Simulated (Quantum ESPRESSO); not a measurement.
# Grüneisen parameters and expansion of PbS (Fm-3m), part 2 of 9

Aim: how the vibrations of PbS shift with volume, and the expansion that follows.

Quantum ESPRESSO 7.5; DFT PBE+D3(BJ), scalar-relativistic, plane waves, GBRV ultrasoft pseudopotentials.

So far. Step 2 (Probe on a coarse mesh): The start is under -0.053 GPa at this level and looks like an insulator or semiconductor on this mesh.

The database entry behind the starting cell differs from later determinations by our own check (about 0.1 % short), so it need not match the best structure at ambient conditions.

### 3. Finding the static equilibrium

The vibrations must be taken about the equilibrium of this functional, not about the starting cell, so the structure is relaxed.

relax.in reads:

```
 &control
    calculation='vc-relax',
    prefix='x',
    outdir='./tmp',
    pseudo_dir='./pseudo',
    tprnfor=.true.,
    tstress=.true.,
    forc_conv_thr=2.0d-05,
    etot_conv_thr=1.0d-07,
    nstep=40,
 /
 &system
    ibrav=0,
    nat=2,
    ntyp=2,
    ecutwfc=40.0,
    ecutrho=240.0,
    occupations='fixed',
    nbnd=12,
    vdw_corr='grimme-d3',
    dftd3_version=4,
    dftd3_threebody=.false.,
 /
 &electrons
    conv_thr=1.0d-11,
    mixing_beta=0.7,
    electron_maxstep=100,
 /
 &ions
 /
 &cell
    press_conv_thr=0.1,
 /
ATOMIC_SPECIES
 Pb    207.2000  Pb.upf
 S      32.0600  S.upf
CELL_PARAMETERS angstrom
     0.000000000    2.965750000    2.965750000
     2.965750000    0.000000000    2.965750000
     2.965750000    2.965750000    0.000000000
ATOMIC_POSITIONS crystal
 Pb     0.000000000   0.000000000   0.000000000
 S      0.500000000   0.500000000   0.500000000
K_POINTS automatic
 10 10 10 0 0 0
```

Run with:

```sh
$ OMP_NUM_THREADS=1 mpirun -n 8 pw.x -nk 8 -in relax.in > relax.out
```

The log of the run:

```text
[banner, memory and clock lines left out]
Program PWSCF v.7.5

     Message from routine setup:
     using ibrav=0 with symmetry is DISCOURAGED, use correct ibrav instead

     G-vector sticks info

     bravais-lattice index     =            0
     lattice parameter (alat)  =       7.9259  a.u.
     unit-cell volume          =     352.0710 (a.u.)^3
     number of atoms/cell      =            2
     number of atomic types    =            2
     number of electrons       =        20.00
     number of Kohn-Sham states=           12
     kinetic-energy cutoff     =      40.0000  Ry
     charge density cutoff     =     240.0000  Ry
     scf convergence threshold =      1.0E-11
     mixing beta               =       0.7000
     number of iterations used =            8  plain     mixing
     energy convergence thresh.=      1.0E-07
     force convergence thresh. =      2.0E-05
     press convergence thresh. =      1.0E-01
     Exchange-correlation=  SLA  PW   PBX  PBC
                           (   1   4   3   4   0   0   0)
     nstep                     =           40

     celldm(1)=   7.925897  celldm(2)=   0.000000  celldm(3)=   0.000000
     celldm(4)=   0.000000  celldm(5)=   0.000000  celldm(6)=   0.000000

     crystal axes: (cart. coord. in units of alat)
               a(1) = (   0.000000   0.707107   0.707107 )
               a(2) = (   0.707107   0.000000   0.707107 )
               a(3) = (   0.707107   0.707107   0.000000 )

     reciprocal axes: (cart. coord. in units 2 pi/alat)
               b(1) = ( -0.707107  0.707107  0.707107 )
               b(2) = (  0.707107 -0.707107  0.707107 )
               b(3) = (  0.707107  0.707107 -0.707107 )

     PseudoPot. # 1 for Pb read from file:
     ./pseudo/Pb.upf
     Pseudo is Ultrasoft + core correction, Zval = 14.0
     Using radial grid of  899 points,  6 beta functions with:
                l(1) =   0
                l(2) =   0
                l(3) =   1
                l(4) =   1
                l(5) =   2
                l(6) =   2
     Q(r) pseudized with  6 coefficients,  rinner =    1.000   1.000   1.000
                                                       1.000   1.000

     PseudoPot. # 2 for S  read from file:
     ./pseudo/S.upf
     Pseudo is Ultrasoft + core correction, Zval =  6.0
     Using radial grid of  907 points,  6 beta functions with:
                l(1) =   0
                l(2) =   0
                l(3) =   1
                l(4) =   1
                l(5) =   2
                l(6) =   2
     Q(r) pseudized with  8 coefficients,  rinner =    1.300   1.300   1.300
                                                       1.300   1.300

     atomic species   valence    mass     pseudopotential
     Pb               14.00   207.20000     Pb( 1.00)
     S                 6.00    32.06000     S ( 1.00)

     48 Sym. Ops., with inversion, found

   Cartesian axes

     site n.     atom                  positions (alat units)
         1        Pb     tau(   1) = (   0.0000000   0.0000000   0.0000000  )
         2        S      tau(   2) = (   0.7071068   0.7071068   0.7071068  )

     DFT-D3 Dispersion Correction (no 3-body):
       Reference C6 values for interpolation:

         atom   Coordination number   C6
         S          0.000           268.01
         S          0.995           261.99
         S          1.990           251.62
         Pb         0.000          1477.63
         Pb         0.938          1266.00
         Pb         1.936          1088.91
         Pb         2.908          1048.37
         Pb         3.910           910.57

       Values used:

         atom   Coordination number  R0_AB[au]  C6      C8
         Pb         4.738            4.041    910.57 144158.61
         S          4.062            3.128    251.62  12327.25

         Molecular C6 ( Ry / a.u.^6 ) =      2116.69

     number of k points=    47
                       cart. coord. in units 2pi/alat
        k(    1) = (   0.0000000   0.0000000   0.0000000), wk =   0.0020000
        k(    2) = (   0.0707107   0.0707107  -0.0707107), wk =   0.0160000
        k(    3) = (   0.1414214   0.1414214  -0.1414214), wk =   0.0160000
        k(    4) = (   0.2121320   0.2121320  -0.2121320), wk =   0.0160000
        k(    5) = (   0.2828427   0.2828427  -0.2828427), wk =   0.0160000
        k(    6) = (  -0.3535534  -0.3535534   0.3535534), wk =   0.0080000
        k(    7) = (   0.1414214  -0.0000000   0.0000000), wk =   0.0120000
        k(    8) = (   0.2121320   0.0707107  -0.0707107), wk =   0.0480000
        k(    9) = (   0.2828427   0.1414214  -0.1414214), wk =   0.0480000
        k(   10) = (   0.3535534   0.2121320  -0.2121320), wk =   0.0480000
        k(   11) = (  -0.2828427  -0.4242641   0.4242641), wk =   0.0480000
        k(   12) = (  -0.2121320  -0.3535534   0.3535534), wk =   0.0480000
        k(   13) = (  -0.1414214  -0.2828427   0.2828427), wk =   0.0480000
        k(   14) = (  -0.0707107  -0.2121320   0.2121320), wk =   0.0480000
        k(   15) = (   0.0000000  -0.1414214   0.1414214), wk =   0.0240000
        k(   16) = (   0.2828427  -0.0000000   0.0000000), wk =   0.0120000
[...]
Dense  grid:    22219 G-vectors     FFT dimensions: (  40,  40,  40)

     Smooth grid:    12039 G-vectors     FFT dimensions: (  32,  32,  32)

     Check: negative core charge=   -0.000005

     Initial potential from superposition of free atoms

     starting charge      19.9976, renormalised to      20.0000

     negative rho (up, down):  1.655E-02 0.000E+00
     Starting wfcs are   13 randomized atomic wfcs

     per-process dynamical memory:    35.6 Mb

     Self-consistent Calculation

     iteration #  1     ecut=    40.00 Ry     beta= 0.70
     Davidson diagonalization with overlap
     ethr =  1.00E-02,  avg # of iterations =  2.4

     Threshold (ethr) on eigenvalues was too large:
     Diagonalizing with lowered threshold

     Davidson diagonalization with overlap
     ethr =  6.64E-04,  avg # of iterations =  1.3

     negative rho (up, down):  1.538E-02 0.000E+00

     total energy              =    -188.33057974 Ry
     estimated scf accuracy    <       0.12896296 Ry

     iteration #  2     ecut=    40.00 Ry     beta= 0.70
     Davidson diagonalization with overlap
     ethr =  6.45E-04,  avg # of iterations =  2.8

     negative rho (up, down):  1.593E-02 0.000E+00

     total energy              =    -188.36448584 Ry
     estimated scf accuracy    <       0.10550543 Ry

     iteration #  3     ecut=    40.00 Ry     beta= 0.70
     Davidson diagonalization with overlap
     ethr =  5.28E-04,  avg # of iterations =  2.1

[...]
k(   42) = (  -0.0707350  -0.4951447   0.6366146), wk =   0.0960000
        k(   43) = (   0.0000000  -0.4244097   0.5658796), wk =   0.0480000
        k(   44) = (  -0.7073496   0.1414699  -0.0000000), wk =   0.0240000
        k(   45) = (  -0.1414699  -0.4244097   0.7073496), wk =   0.0480000
        k(   46) = (  -0.0707350  -0.3536748   0.6366146), wk =   0.0480000
        k(   47) = (  -0.7073496   0.2829398  -0.0000000), wk =   0.0240000

     Dense  grid:    22219 G-vectors     FFT dimensions: (  40,  40,  40)

     Smooth grid:    12039 G-vectors     FFT dimensions: (  32,  32,  32)

     Check: negative core charge=   -0.000005

     Initial potential from superposition of free atoms

     starting charge      19.9976, renormalised to      20.0000

[...]
Starting wfcs are   13 randomized atomic wfcs

     per-process dynamical memory:    40.4 Mb

     Self-consistent Calculation

[...]
total energy              =    -188.38589994 Ry
[...]
iteration #  9     ecut=    40.00 Ry     beta= 0.70
     Davidson diagonalization with overlap
     ethr =  1.26E-09,  avg # of iterations =  5.6

[...]
total energy              =    -188.38590010 Ry
     estimated scf accuracy    <       0.00000003 Ry

     iteration # 10     ecut=    40.00 Ry     beta= 0.70
     Davidson diagonalization with overlap
     ethr =  1.38E-10,  avg # of iterations =  6.2

[...]
total energy              =    -188.38590011 Ry
     estimated scf accuracy    <       0.00000002 Ry

     iteration # 11     ecut=    40.00 Ry     beta= 0.70
     Davidson diagonalization with overlap
     ethr =  7.78E-11,  avg # of iterations =  2.3

     negative rho (up, down):  1.602E-02 0.000E+00

     total energy              =    -188.38590011 Ry
     estimated scf accuracy    <          2.7E-10 Ry

     iteration # 12     ecut=    40.00 Ry     beta= 0.70
     Davidson diagonalization with overlap
     c_bands:  1 eigenvalues not converged
     ethr =  1.34E-12,  avg # of iterations = 12.7

     negative rho (up, down):  1.602E-02 0.000E+00

     total energy              =    -188.38590011 Ry
     estimated scf accuracy    <          3.5E-11 Ry

     iteration # 13     ecut=    40.00 Ry     beta= 0.70
     Davidson diagonalization with overlap
     ethr =  1.74E-13,  avg # of iterations =  5.5

     negative rho (up, down):  1.602E-02 0.000E+00

     total energy              =    -188.38590011 Ry
     estimated scf accuracy    <          1.7E-11 Ry

     iteration # 14     ecut=    40.00 Ry     beta= 0.70
     Davidson diagonalization with overlap
     ethr =  1.00E-13,  avg # of iterations =  2.0

     negative rho (up, down):  1.602E-02 0.000E+00

     total energy              =    -188.38590011 Ry
     estimated scf accuracy    <          4.6E-12 Ry

     iteration # 15     ecut=    40.00 Ry     beta= 0.70
     Davidson diagonalization with overlap
     ethr =  1.00E-13,  avg # of iterations =  1.0

     negative rho (up, down):  1.602E-02 0.000E+00

     total energy              =    -188.38590011 Ry
     estimated scf accuracy    <          1.3E-12 Ry

     iteration # 16     ecut=    40.00 Ry     beta= 0.70
     Davidson diagonalization with overlap
     ethr =  1.00E-13,  avg # of iterations =  1.1

     negative rho (up, down):  1.602E-02 0.000E+00

     End of self-consistent calculation

          k = 0.0000 0.0000 0.0000 (  1459 PWs)   bands (ev):

[...]
k = 0.2829 0.1415-0.1415 (  1489 PWs)   bands (ev):

[...]
k = 0.3537 0.2122-0.2122 (  1489 PWs)   bands (ev):

[...]
k = 0.0000-0.1415 0.1415 (  1486 PWs)   bands (ev):

[...]
k = 0.2829 0.0000-0.0000 (  1491 PWs)   bands (ev):

[...]
k = 0.3537 0.0707-0.0707 (  1502 PWs)   bands (ev):

[...]
k = 0.4244 0.1415-0.1415 (  1514 PWs)   bands (ev):

[...]
k = 0.0000-0.2829 0.2829 (  1502 PWs)   bands (ev):

[...]
k = 0.4244-0.0000 0.0000 (  1495 PWs)   bands (ev):

[...]
k = 0.4951 0.0707-0.0707 (  1496 PWs)   bands (ev):

[...]
k = 0.0000-0.4244 0.4244 (  1508 PWs)   bands (ev):

[...]
k = 0.5659 0.0000-0.0000 (  1524 PWs)   bands (ev):

[...]
k = 0.0000-0.5659 0.5659 (  1500 PWs)   bands (ev):

[...]
k = 0.2829 0.1415 0.0000 (  1494 PWs)   bands (ev):

[...]
k = 0.3537 0.2122-0.0707 (  1507 PWs)   bands (ev):

[...]
k =-0.2122-0.3537 0.4951 (  1506 PWs)   bands (ev):

[...]
k = 0.4244 0.1415 0.0000 (  1501 PWs)   bands (ev):

[...]
k =-0.2122-0.4951 0.6366 (  1504 PWs)   bands (ev):

[...]
k =-0.1415-0.4244 0.5659 (  1504 PWs)   bands (ev):

[...]
k =-0.0707-0.3537 0.4951 (  1509 PWs)   bands (ev):

[...]
k = 0.0000-0.2829 0.4244 (  1509 PWs)   bands (ev):

    -8.2273  -8.1793  -8.1775  -8.1480  -8.1462  -3.7359   0.5100   4.9572
     6.1692   7.6484  10.3589  11.6945

          k =-0.1415-0.5659 0.7073 (  1507 PWs)   bands (ev):

    -8.2880  -8.2000  -8.1526  -8.1337  -8.1297  -3.4637   0.9788   4.3552
     5.1034   6.0335  12.7027  12.7234

          k =-0.0707-0.4951 0.6366 (  1503 PWs)   bands (ev):

    -8.2858  -8.1910  -8.1579  -8.1418  -8.1265  -3.3046   0.7834   3.9770
     4.9743   6.5865  11.9357  12.9061

          k = 0.0000-0.4244 0.5659 (  1509 PWs)   bands (ev):

    -8.2680  -8.1776  -8.1648  -8.1547  -8.1301  -3.3072   0.5290   4.0913
     5.1784   7.1680  11.0835  12.7538

          k =-0.7073 0.1415-0.0000 (  1510 PWs)   bands (ev):

    -8.3076  -8.2021  -8.1472  -8.1322  -8.1234  -3.2668   1.1388   3.5798
     4.9871   5.9065  12.6562  13.1387

          k =-0.1415-0.4244 0.7073 (  1508 PWs)   bands (ev):

    -8.2650  -8.1801  -8.1698  -8.1496  -8.1299  -3.3830   0.5803   4.6142
     4.6832   7.3705  10.9371  13.0730

          k =-0.0707-0.3537 0.6366 (  1510 PWs)   bands (ev):

    -8.2689  -8.1729  -8.1658  -8.1625  -8.1266  -3.2892   0.5696   4.3851
     4.4917   7.6147  10.7073  13.1443

          k =-0.7073 0.2829-0.0000 (  1510 PWs)   bands (ev):

    -8.2819  -8.1812  -8.1616  -8.1545  -8.1234  -3.2444   0.7521   3.9601
     4.4897   7.2855  11.2403  13.0557

     highest occupied, lowest unoccupied level (ev):     8.6466    9.0106

!    total energy              =    -188.38590011 Ry
     estimated scf accuracy    <          7.4E-14 Ry

     The total energy is the sum of the following terms:
     one-electron contribution =     -36.73380819 Ry
     hartree contribution      =      31.50738422 Ry
     xc contribution           =     -71.84055326 Ry
     ewald contribution        =    -111.26783344 Ry
     DFT-D3 Dispersion         =      -0.05108944 Ry

     convergence has been achieved in  16 iterations

     negative rho (up, down):  1.602E-02 0.000E+00

     Forces acting on atoms (cartesian axes, Ry/au):

     atom    1 type  1   force =    -0.00000000    0.00000000   -0.00000000
     atom    2 type  2   force =     0.00000000   -0.00000000    0.00000000

     Total force =     0.000000     Total SCF correction =     0.000000

     Computing stress (Cartesian axis) and pressure

     negative rho (up, down):  1.602E-02 0.000E+00
          total   stress  (Ry/bohr**3)                   (kbar)     P=        0.00
   0.00000001   0.00000000  -0.00000000            0.00        0.00       -0.00
   0.00000000   0.00000001   0.00000000            0.00        0.00        0.00
  -0.00000000   0.00000000   0.00000001           -0.00        0.00        0.00

     XML data file, charge density, pseudopotentials, collected wavefunctions
```

Elapsed: 24 s, on 8 MPI ranks of Arm Neoverse N1, shared host.

Little changed from the start: no atom moved by 0.005 Å and no cell edge by 0.1 %.

This step gave:

* volume per atom: 26.06 Å³
* pressure: 0 GPa
* gap on the k-mesh: 0.3640 eV

After the last step pw.x solved the final cell once more on a basis chosen for it, which moves the energy without moving the atoms.

[end of part 2 of 9]

[Logs are printed without paths, hosts, clocks, repeated set-up lines and the standing remarks that a program may print on its own settings, such as how far it seeks lower states.]

[Hosts, paths, dates, database ids (printed as entryN), source tags and the programs' standing remarks are cut or masked in the printed files.]

[A step with changed settings may run another functional than the one named; its input shows which.]

[Of the runs on displaced cells, only some may be shown.]
